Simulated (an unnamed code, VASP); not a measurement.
# Si3H2C3 (armchair SiC ribbon N=6 H edges): VASP beside the unnamed code, part 2 of 2

One calculation is typed for both programs; each brings its own data sets. How far apart do they land? The cell is taken from a series of runs on this material, whose earlier steps may have relaxed, scaled, displaced or heated it; both programs get it as it stands.

VASP 6.6.1 and the unnamed code.

So far: Starting point; VASP: single point, PBE, pair 1; the unnamed code: single point, PBE, pair 1; Side by side.

### Step 5. VASP: single point, PBE, pair 2

Level of this step: PBE; plane waves and PAW (Si, C, H) (VASP).

With cell and atoms fixed, the geometry can't cause a difference; cores, projectors, grids and the points listed under the comparison can. This pair takes another composition, Si42H28C41, with 111 atoms.

Input file INCAR:

```
SYSTEM = Si42H28C41
PREC = Accurate
ENCUT = 520
EDIFF = 1E-06
NELM = 120
ISMEAR = -1
SIGMA = 0.05
LREAL = Auto
ALGO = Normal
GGA = PE
NBANDS = 272
LORBIT = 11
LWAVE = .FALSE.
LCHARG = .FALSE.
ISIF = 2
LASPH = .TRUE.
GGA_COMPAT = .FALSE.
EFERMI = MIDGAP
KPAR = 2
NCORE = 2
```

Input file POSCAR:

```
Si42H28C41
1.0
   17.2100000000      0.0000000000      0.0000000000
    0.0000000000      7.0000000000      0.0000000000
    0.0000000000      0.0000000000     37.7522573086
Si C H
42 41 28
Direct
    0.2785794030      0.5000000000      0.0011119850
    0.4557415960      0.5000000000      0.0000832880
    0.6355465360      0.5000000000      0.9999912030
    0.3644790020      0.5000000000      0.0714197750
    0.5442839420      0.5000000000      0.0715118600
    0.7214461350      0.5000000000      0.0725405560
    0.2785794030      0.5000000000      0.1439691280
    0.4557415960      0.5000000000      0.1429404310
    0.6355465360      0.5000000000      0.1428483460
    0.3644790020      0.5000000000      0.2142769180
    0.5442839420      0.5000000000      0.2143690030
    0.7214461350      0.5000000000      0.2153976990
    0.2787473904      0.4969424960      0.2869219255
    0.4560440827      0.4974068133      0.2861441120
    0.6354481954      0.5065138025      0.2858526472
    0.3658934474      0.4848013755      0.3573151373
    0.5457084227      0.4971036078      0.3588262881
    0.7209253783      0.5635462507      0.3575284736
    0.2786721646      0.4813408518      0.4287839694
    0.4564591659      0.4584413854      0.4296576708
    0.6420985900      0.5121571493      0.4300126778
    0.3560037743      0.4579107478      0.5005691737
    0.5302149557      0.4019273426      0.5037533149
    0.6599356430      0.3895957475      0.4897017955
    0.2690560211      0.4848135380      0.5740099427
    0.4440245876      0.4659992988      0.5731564827
    0.6281193542      0.4661131874      0.5670309370
    0.3603796249      0.4984900712      0.6437742580
    0.5425629514      0.4903849637      0.6416240228
    0.7175001514      0.4949510525      0.6416267648
[... 75 atom lines left out ...]
    0.2035055680      0.5000000000      0.8385074780
    0.7800113710      0.5000000000      0.8466329320
    0.7965199700      0.5000000000      0.9099360490
    0.2200141670      0.5000000000      0.9180615030
    0.2035055680      0.5000000000      0.9813646210
    0.7800113710      0.5000000000      0.9894900750
```

Input file KPOINTS:

```
Automatic mesh
0
Gamma
1 1 3
0 0 0
```

PAW data sets: Si, C and H (PBE family, release 64).

Launch:

```console
$ mpirun -np 16 vasp_std
```

Numbers of over 12 decimals in the logs are rounded to 6 here.

What it wrote:

```text
[banner, memory and clock lines left out]
running   16 mpi-ranks, on    1 nodes
[...]
LDA part: xc-table for (Slater+PW92), standard interpolation
 POSCAR, INCAR and KPOINTS ok, starting setup
[...]
entering main loop
       N       E                     dE             d eps       ncg     rms          rms(c)
DAV:   1     0.227981109111E+04    0.22798E+04   -0.12081E+05  1112   0.971E+02
DAV:   2    -0.277504020354E+03   -0.25573E+04   -0.24369E+04  1560   0.209E+02
DAV:   3    -0.761960169125E+03   -0.48446E+03   -0.47741E+03  1376   0.858E+01
DAV:   4    -0.794629370075E+03   -0.32669E+02   -0.32516E+02  1392   0.261E+01
[...]
DAV:  24    -0.667262335118E+03   -0.84187E-05   -0.50725E-07   888   0.725E-04    0.204E-04
DAV:  25    -0.667262338570E+03   -0.34520E-05   -0.25949E-07   928   0.494E-04    0.115E-04
DAV:  26    -0.667262339478E+03   -0.90784E-06   -0.10345E-07   872   0.294E-04
   1 F= -.66726234E+03 E0= -.66726234E+03  d E =-.726359E-06
```

Parts of OUTCAR (step 5):

```text
  Total       -1.8419670      7.4981609    -10.0995076      0.0709497      0.0784474     -3.3026530
  in kB       -0.6488893      2.6414567     -3.5578608      0.0249942      0.0276355     -1.1634606
  external PRESSURE =      -0.5217644 kB  Pullay stress =       0.0000000 kB

 POSITION                                       TOTAL-FORCE (eV/Angst)
 -----------------------------------------------------------------------------------
[...]
6.33131      3.31372     15.28182         0.003143     -0.002839     -0.014273
      9.45170      3.38230     15.36631         0.003851      0.005743     -0.001811
     12.47219      3.98753     15.24739         0.029649      0.003395      0.014945
      4.64889      3.34376     17.92599        -0.027394      0.001831      0.004241
      7.68279      3.01773     17.99652         0.003061     -0.006026      0.001993
      6.11076      3.25855     20.69439        -0.003291     -0.003759     -0.011579
      9.13973      3.06622     20.75266        -0.000374     -0.000792      0.003361
     12.02298      3.26743     20.11229         0.034387      0.009244      0.015674
      4.65919      3.49862     23.41290        -0.017641      0.006186      0.010936
      7.73100      3.42603     23.40577        -0.004714      0.009546     -0.003271
     10.86374      3.40844     23.23689         0.004172      0.003743     -0.009325
      6.28943      3.51604     26.08330        -0.008491      0.007234     -0.007734
      9.38640      3.48188     26.03672         0.001171     -0.005792     -0.002073
[...]
-----------------------------------------------------------------------------------
    total drift:                               -0.021144      0.018935      0.010105

  FREE ENERGIE OF THE ION-ELECTRON SYSTEM (eV)
  ---------------------------------------------------
  free  energy   TOTEN  =      -667.2623394782 eV

  energy  without entropy=     -667.2623387518  energy(sigma->0) =     -667.26233911

[... 3 further parts left out ...]
[key lines of the parts left out:]
E-fermi :  -1.1721
```

### Step 6. The unnamed code: single point, PBE, pair 2

The same cell, functional, mesh and smearing now go to the unnamed code.

The cell is taken from a series of runs on this material, whose earlier steps may have relaxed, scaled, displaced or heated it; both programs get it as it stands.

Input file input.yaml:

```yaml
crystal:
  lattice:
    - [17.21, 0.0, 0.0]
    - [0.0, 7.0, 0.0]
    - [0.0, 0.0, 37.7522573086]
  atoms:
    - { symbol: Si, position: [0.278579403, 0.5, 0.001111985] }
    - { symbol: Si, position: [0.455741596, 0.5, 8.3288e-05] }
    - { symbol: Si, position: [0.635546536, 0.5, 0.999991203] }
    - { symbol: C, position: [0.275916185, 0.5, 0.047308224] }
    - { symbol: C, position: [0.454492549, 0.5, 0.047535974] }
    - { symbol: C, position: [0.634085865, 0.5, 0.047506756] }
    - { symbol: H, position: [0.79651997, 0.5, 0.052793192] }
    - { symbol: H, position: [0.220014167, 0.5, 0.060918646] }
    - { symbol: Si, position: [0.364479002, 0.5, 0.071419775] }
    - { symbol: Si, position: [0.544283942, 0.5, 0.07151186] }
    - { symbol: Si, position: [0.721446135, 0.5, 0.072540556] }
    - { symbol: C, position: [0.365939673, 0.5, 0.118935327] }
    - { symbol: C, position: [0.545532989, 0.5, 0.118964545] }
    - { symbol: C, position: [0.724109353, 0.5, 0.118736796] }
    - { symbol: H, position: [0.203505568, 0.5, 0.124221764] }
    - { symbol: H, position: [0.780011371, 0.5, 0.132347218] }
    - { symbol: Si, position: [0.278579403, 0.5, 0.143969128] }
    - { symbol: Si, position: [0.455741596, 0.5, 0.142940431] }
    - { symbol: Si, position: [0.635546536, 0.5, 0.142848346] }
    - { symbol: C, position: [0.275916185, 0.5, 0.190165367] }
    - { symbol: C, position: [0.454492549, 0.5, 0.190393116] }
    - { symbol: C, position: [0.634085865, 0.5, 0.190363899] }
    - { symbol: H, position: [0.79651997, 0.5, 0.195650335] }
    - { symbol: H, position: [0.220014167, 0.5, 0.203775789] }
    - { symbol: Si, position: [0.364479002, 0.5, 0.214276918] }
    - { symbol: Si, position: [0.544283942, 0.5, 0.214369003] }
    - { symbol: Si, position: [0.721446135, 0.5, 0.215397699] }
    - { symbol: C, position: [0.365939673, 0.5, 0.26179247] }
    - { symbol: C, position: [0.545532989, 0.5, 0.261821688] }
    - { symbol: C, position: [0.724109353, 0.5, 0.261593938] }
[... 75 atom lines left out ...]
    - { symbol: Si, position: [0.721446135, 0.5, 0.929683413] }
    - { symbol: C, position: [0.365939673, 0.5, 0.976078185] }
    - { symbol: C, position: [0.545532989, 0.5, 0.976107402] }
    - { symbol: C, position: [0.724109353, 0.5, 0.975879653] }
    - { symbol: H, position: [0.203505568, 0.5, 0.981364621] }
    - { symbol: H, position: [0.780011371, 0.5, 0.989490075] }
kpoints:
  mp_grid: { grid: [1, 1, 3] }
scf:
  occupations: { method: fermi_dirac, width: 0.05 }
hamiltonian:
  xc: pbe
output:
  transmission:
    e_range: [-1.26, 1.26]
    de: 0.035
    kmesh: [1, 1]
    reduced_basis: true
    leads: [[95, 0]]
  dos: { projected: true, e_range: [-4, 3] }
  write_potential: true
  write_density: true
  volumetric_format: npy
  elf: true
basis:
  ecutwfc: "350 eV"
```

Launch:

```console
$ dft run input.yaml --threads 4 --pin off --max-ram 16384MiB --backend cpu --events-out ev --progress --plain --runs-dir out
```

What it wrote:

```text
[...]
Crystal: 111 atoms, lattice volume = 4548.014 Å³
Basis set: ecut = 350 eV, 67679 PW (Γ)
Bands: 291, of which v1, the nominal top of the filled ones, is band 180 counted from 1 (179 counted from 0)
Symmetry: 1 space group operations
[...]
k-points: 2 of 3 (time reversal used)
[...]
crystal 0  : C6H4Si6, at the sites [95, 0], period 5.3932 Å, over 21.57 Å; its Hamiltonian steps by up to 110.8 meV: too much for a lead, lay more layers or, if its atoms are ordered, name the step of that order
[...]
filled         : 43.6 meV under the level at which it is neutral
    channels       : 0.000000e0 a spin
[...]
slowest decay  : 0.2174 /Å at (0.0000, 0.0000)
  junction   : crystal 0 to crystal 0, 0.50 to 32.86 Å
    transmission   : 0.000000e0 a spin
[...]
[key lines of the parts left out:]
SCF converged after 10 iterations
Free energy (F): -37401.827087 eV
Fermi energy:    -0.895612 eV
```

Wall time 31 min (4 threads of Arm Neoverse V2, shared host); peak memory 9.1 GiB.

### Step 7. Comparison

What differs besides the data sets and the points named for the pairs above, as far as they apply: the cutoff is 350 eV in the unnamed code and 520 eV in VASP (PREC = Accurate, projectors in real space). Total energies have different zeros and are not compared.

Compared:

```
              quantity  unnamed  VASP  difference
gap on the k mesh (eV)   1.537  1.531      +0.005
```

A gap on the mesh is an upper bound, since the band edges may lie between its points.

### Step 8. What came out

```
difference in gap on the k mesh (single point, PBE, pair 1) : 0.0080 eV
difference in gap on the k mesh (single point, PBE, pair 2) : 0.0053 eV
```

In words: The difference in gap on the k mesh is 0.0080 eV (single point, PBE, pair 1), within the 0.08 eV picked in this series as the mark of a large difference. Such differences can come from data sets, numerical settings and the points named under the comparisons, not from the functional's error against experiment.

[Lines on the potential files, build, host, timing and source positions are cut from VASP's logs without a mark.]

[Logs are printed without paths, hosts, clocks, repeated set-up lines and the standing remarks that a program may print on its own settings, such as how far it seeks lower states.]

[Hosts, paths, dates, database ids (printed as entryN), source tags and the programs' standing remarks are cut or masked in the printed files.]

[VASP runs that did not converge can be left out without a line of their own.]
